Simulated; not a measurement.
# CaF2: a short molecular-dynamics run

A trajectory of CaF2, a randomly packed cell with 12 atoms that was not relaxed first: 40 steps of 1 fs under a Langevin thermostat at 300 K.

Method: DFT PBE, plane waves, PAW, scalar-relativistic, no spin polarisation.

## (1) The system as given

The cell holds 12 atoms (Ca4F8): a = 5.426 Å, b = 5.510 Å, c = 5.634 Å, α = 95.98°, β = 82.42°, γ = 93.50°.

As a file:

```cif
data_structure
_symmetry_space_group_name_H-M 'P 1'
_symmetry_Int_Tables_number 1
_cell_length_a 5.4260
_cell_length_b 5.5095
_cell_length_c 5.6339
_cell_angle_alpha 95.981
_cell_angle_beta 82.420
_cell_angle_gamma 93.500
_cell_volume 165.85
loop_
_atom_site_label
_atom_site_type_symbol
_atom_site_fract_x
_atom_site_fract_y
_atom_site_fract_z
_atom_site_occupancy
Ca1 Ca 0.29660 0.15590 0.25763 1
Ca2 Ca 0.74151 0.55924 0.34613 1
Ca3 Ca 0.32838 0.47636 0.80408 1
Ca4 Ca 0.74663 0.07289 0.68077 1
F1 F 0.70436 0.98016 0.25071 1
F2 F 0.78916 0.80407 0.99394 1
F3 F 0.17251 0.56338 0.43521 1
F4 F 0.86864 0.18571 0.08465 1
F5 F 0.10018 0.85004 0.97493 1
F6 F 0.87413 0.45009 0.91600 1
F7 F 0.21096 0.71441 0.19004 1
F8 F 0.27973 0.97054 0.74545 1
```

## (2) Dynamics

input.yaml reads:

```yaml
crystal:
  lattice:
    - [5.407476, 0.239706, 0.378564]
    - [-0.535313, 5.447834, -0.624187]
    - [0.348358, 0.084735, 5.622471]
  atoms:
    - { symbol: Ca, position: [0.296603, 0.155896, 0.257631] }
    - { symbol: Ca, position: [0.741508, 0.559235, 0.346134] }
    - { symbol: Ca, position: [0.328379, 0.47636, 0.804081] }
    - { symbol: Ca, position: [0.746633, 0.07289, 0.680767] }
    - { symbol: F, position: [0.70436, 0.980156, 0.250705] }
    - { symbol: F, position: [0.789156, 0.804071, 0.993941] }
    - { symbol: F, position: [0.172506, 0.56338, 0.435214] }
    - { symbol: F, position: [0.86864, 0.185705, 0.08465] }
    - { symbol: F, position: [0.100185, 0.850037, 0.974926] }
    - { symbol: F, position: [0.874134, 0.450093, 0.916004] }
    - { symbol: F, position: [0.210961, 0.714411, 0.190037] }
    - { symbol: F, position: [0.279729, 0.97054, 0.745445] }
kpoints:
  mp_grid: { grid: [3, 3, 3] }
magnetization:
  spin_polarized: false
scf:
  occupations: { method: fermi_dirac, width: 0.1 }
hamiltonian:
  pseudopotentials: { kind: paw }
  xc: pbe
basis:
  ecutwfc: "600 eV"
md:
  timestep: 1.0
  n_steps: 40
  ensemble: nvt_langevin
  temperature: 300.0
  initial_velocities: maxwell_boltzmann
  seed: 989100
```

Launch:

```bash
> dft run input.yaml --threads 2 --pin off --max-ram 2560MiB --backend cpu --events-out ev --progress --plain --runs-dir out
```

Q: Predict the outcome of this session. Wanted: temperature, first and last step; temperature, second half; potential energy, second half; mean square displacement, second half.

The runs gave:

| quantity | value |
| --- | --- |
| length | 40 steps of 1 fs |
| temperature, first and last step | 275 and 7925 K |
| temperature, second half | mean 9416 K, from 7925 to 10036 K |
| potential energy, second half | -1744 meV/atom from the start |
| mean square displacement, second half | F 0.895, Ca 0.107 Å² |

Against a set 300 K the second half averages 9416 K, going from 9932 to 7925 K over that half; the potential energy of that half lies 1744 meV/atom under the start, so the atoms have moved to lower-lying arrangements, and the energy set free heats the cell. Over the second half F atoms stand 0.9 Å (root mean square) from where they began, and the farthest move is 1.8 Å. Settings off the usual here: basis.ecutwfc. Averages from a run of 40 fs with 12 atoms are rough.

Timing: the run behind this (12 atoms in its input) took 7.9 min (wall time) on 2 threads of AMD EPYC 7R43 (Zen 3), with a peak memory of 0.75 GiB. The host was shared, and the program was a development build.
